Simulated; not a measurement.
Cu, simple cubic: geometry optimisation

Level of theory: DFT, LDA (PW92), plane waves (420 eV) with PAW, scalar-relativistic. The PAW files were generated under PBE, with cores re-solved for the functional.

k-point mesh 13×13×13, Fermi-Dirac smearing 0.1 eV, no spin polarisation. Cell and atoms relax.

Starting structure:

```yaml
crystal:
  lattice:
    - [2.3364585681, 0.0, 0.0]
    - [0.0, 2.3364585681, 0.0]
    - [0.0, 0.0, 2.3364585681]
  atoms:
    - { symbol: Cu, position: [0.0, 0.0, 0.0] }
hamiltonian:
  xc: lda
  pseudopotentials:
    kind: paw
    paw:
      Cu: "pseudopotentials/Cu.paw"
basis:
  ecutwfc: 420
  fft_grid_basis: typed
kpoints:
  mp_grid: { grid: [13, 13, 13], shift: [0, 0, 0] }
magnetization:
  spin_polarized: false
scf:
  occupations: { method: fermi_dirac, width: 0.1 }
relax:
  max_steps: 60
  f_tol: 0.01
  cell: {}
```

The pressure at the start is -1.7 GPa. By how much does the volume change?

From 12.75 to 12.60 Å³ per atom, -1.2 %. The final cell has a = 2.327 Å.

How much energy does the relaxation gain?

0.8 meV per atom.

The run behind this took 2.2 s of wall time on 2 threads of Arm Neoverse V1. The host was shared, so the time is rough. The program was a development build.
